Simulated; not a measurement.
Is this Cd4SeS3 stable against decomposition?

Theory: DFT PBE, scalar-relativistic, plane waves, PAW. All cells share a 420 eV cutoff and Γ-centred k meshes spaced about 0.3 Å⁻¹ or finer (0.25 for metals, 2π included). No spin polarisation.

Energies over the elements count from the elements' standard structures at the same level, with no fitted energy shifts.

All energies are static (0 K, no zero-point motion). The reference forms of S and Se are held partly by dispersion forces, which this level lacks.

The competitors are the elements and 6 reference phases of this chemical system (from databases or known types: Cd2S, Cd2SeS, CdS, CdS2, CdSe, CdSe2), relaxed at the same level; other known phases may be missing.

The candidate was reached from: a cell proposed by chemical analogy.

Space group P6_3mc (No. 186). a = 8.483 Å, b = 8.483 Å, c = 6.911 Å, α = 90.00°, β = 90.00°, γ = 120.00°
```tsv
atom	site	symmetry	x	y	z
Cd	6c	.m.	0.1625	0.8375	0.3712
Cd	2b	3m.	0.3333	0.6667	0.8886
Se	2b	3m.	0.3333	0.6667	0.5007
S	6c	.m.	0.1657	0.8343	0.9990
```

The lowest competing mixture at this composition:

| phase | space group | source | share of atoms | ΔE_f (eV/atom) |
| --- | --- | --- | --- | --- |
| CdS | P6_3mc (No. 186) | COD | 0.7500 | -0.660 |
| CdSe | F-43m (No. 216) | Materials Project | 0.2500 | -0.633 |

Question: What are the hull's energy here, the candidate's formation energy and its margin?

Answer: The hull lies at -0.653 eV/atom, the weighted sum of the last column. The candidate has -0.650 eV/atom, which is level with it within the noise. The candidate matches no cell in the subsets of the Crystallography Open Database and the Materials Project at hand.
